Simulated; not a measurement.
5 guesses for Al2GaP3 and where they end

All numbers below come from DFT PBE, scalar-relativistic, plane waves, PAW. All cells share a 420 eV cutoff and Γ-centred k meshes spaced about 0.3 Å⁻¹ or finer (0.25 for metals, 2π included). No spin polarisation in the final relaxations.

Each guess was relaxed in cell and atoms at zero pressure, within the symmetry of its start. All energies are static (0 K, no zero-point motion). Coordination counts P atoms around Al and Ga (those within 1.25 times the shortest such distance or 1.15 times the sum of covalent radii).

```
guess                            made from  start group  V start (Å³/atom)  end group  V end (Å³/atom)  coordination at the end  gap on mesh (eV)  E over the lowest end (meV/atom)
    1  a cell proposed by chemical analogy           Cc               20.4         Cc             20.9               Al 4, Ga 4              1.66                                 1
    2  a cell proposed by chemical analogy        I-4m2               20.3      I-4m2             20.9               Al 4, Ga 4              1.64                                 1
    3  a cell proposed by chemical analogy         P3m1               20.3       P3m1             20.9               Al 4, Ga 4              1.61                                 0
    4  a cell proposed by chemical analogy         Imm2               20.3       Imm2             20.9               Al 4, Ga 4              1.65                                 1
    5  a cell proposed by chemical analogy       Cmc2_1               20.4          ?                ?                        ?                 ?                                 ?
```

Guess 5 as it starts:

```
Al Ga P
1.0
     5.79000   -3.34500    0.00000
     5.79000    3.34500    0.00000
     0.00000    0.00000    6.31000
Al Ga P
4 2 6
Direct
  0.50000 0.16660 0.00000
  0.83340 0.50000 0.00000
  0.50000 0.83340 0.50000
  0.16660 0.50000 0.50000
  0.16670 0.83330 0.00000
  0.83330 0.16670 0.50000
  0.50000 0.83340 0.12500
  0.16660 0.50000 0.12500
  0.83330 0.16670 0.12500
  0.50000 0.16660 0.62500
  0.83340 0.50000 0.62500
  0.16670 0.83330 0.62500
```

Problem. Fill in the missing row: what does this guess relax into, and where does it rank?

Solution. It ends in Al and Ga ordered on wurtzite sites, space group Cmc2_1 (No. 36), with a = 11.660 Å, b = 6.729 Å, c = 6.389 Å, 20.9 Å³/atom and a gap of 1.71 eV; its coordination is Al 4, Ga 4. It lies 7 meV/atom over the lowest end, above guess 4 and so the highest of the set. Counting P atoms around Al and Ga, this end and the lowest (guess 3) both have Al 4, Ga 4.

```cif
data_structure
_symmetry_space_group_name_H-M 'Cmc2_1'
_symmetry_Int_Tables_number 36
_cell_length_a 11.6595
_cell_length_b 6.7294
_cell_length_c 6.3889
_cell_angle_alpha 90.000
_cell_angle_beta 90.000
_cell_angle_gamma 90.000
_cell_volume 501.28
loop_
_atom_site_label
_atom_site_type_symbol
_atom_site_symmetry_multiplicity
_atom_site_Wyckoff_symbol
_atom_site_fract_x
_atom_site_fract_y
_atom_site_fract_z
_atom_site_occupancy
Al1 Al 8 b 0.83318 0.33348 0.00012 1
Ga1 Ga 4 a 0.00000 0.83349 0.99889 1
P1 P 8 b 0.66678 0.16662 0.12586 1
P2 P 4 a 0.00000 0.16720 0.12415 1
```

Energies over the elements count from the elements' standard structures at the same level, with no fitted energy shifts. The references include black phosphorus.

Problem. Is the lowest end bound against the elements?

Solution. Yes: its formation energy is −0.565 eV/atom. It lies below the elements, which doesn't yet make it stable against other compounds or structures.

Kohn–Sham gaps at this level usually fall short of measured ones. The reference form of P is held partly by dispersion forces, which this level lacks. With atoms moved at random, P3m1 came back. Without a clear test, and held by symmetry: I-4m2, Cc, Imm2 and Cmc2_1. A lower structure may well exist outside this small set. Some candidate types were left out of the draw beforehand, so a known form may be missing.

Timing: 10 of the runs behind this (PBE cell relaxation; inputs of 6 to 12 atoms) needed 4.3 to 74 s of wall time each (median 24 s), on 1 to 4 threads of AMD EPYC 9R45 (Zen 5) or Intel Xeon at 2.3 GHz. Launch command of the longest: `dft run input.yaml --threads 4 --pin off --max-ram 9216MiB --backend cpu --events-out ev --progress --plain --runs-dir out`. The hosts were shared, so the times are rough. The program was a development build.
